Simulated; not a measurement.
Ribbons are cut from the relaxed MgO monolayer (P-6m2, bond 1.91 Å, gap on the mesh 3.38 eV); N counts dimer lines (armchair) or zigzag chains, and the edge energy is per length, the mean of both edges over the sheet. Caps count from half an H2 molecule.

Computed with DFT PBE, scalar-relativistic, plane waves, PAW.

Plane waves to 420 eV, a k mesh through Γ of 1×1×16 on the computed 8-atom cell and Gaussian smearing (0.05 eV); collinear spin from starting moments 1 0 -1 1 0 -1 0 0 μB.

Start (zigzag, N = 3 with H caps, edge spins started opposed):

```
Mg O H
1.0
    18.40000    0.00000    0.00000
     0.00000    9.30000    0.00000
     0.00000    0.00000    3.30161
Mg O H
3 3 2
Direct
  0.35012 0.50000 0.00000
  0.50552 0.50000 0.50000
  0.66091 0.50000 0.00000
  0.29832 0.50000 0.50000
  0.45372 0.50000 0.00000
  0.60912 0.50000 0.50000
  0.75439 0.50000 0.00000
  0.24561 0.50000 0.50000
```

Question: What does the relaxation give?

Answer: The free energy falls by 12 meV/atom.

```
edge energy (eV/Å)               : 0.266
period (Å)                       : 3.279
gap on the mesh (eV)             : 0
size of the moment (μB per cell) : 0.07
```

Relaxed structure:
```
CELL_PARAMETERS angstrom
18.40000 0.00000 0.00000
0.00000 9.30000 0.00000
0.00000 0.00000 3.27858
ATOMIC_POSITIONS crystal
Mg 0.34942 0.50000 0.00000
Mg 0.50743 0.50000 0.50000
Mg 0.66589 0.50000 0.00000
O 0.29405 0.50000 0.50000
O 0.45009 0.50000 0.00000
O 0.60872 0.50000 0.50000
H 0.76062 0.50000 0.00000
H 0.24149 0.50000 0.50000
```

The run took 110 s on 4 threads of Intel(R) Xeon(R) Platinum 8259CL CPU @ 2.50GHz (Skylake/Cascade Lake) (shared host), peak memory 1.1 GiB.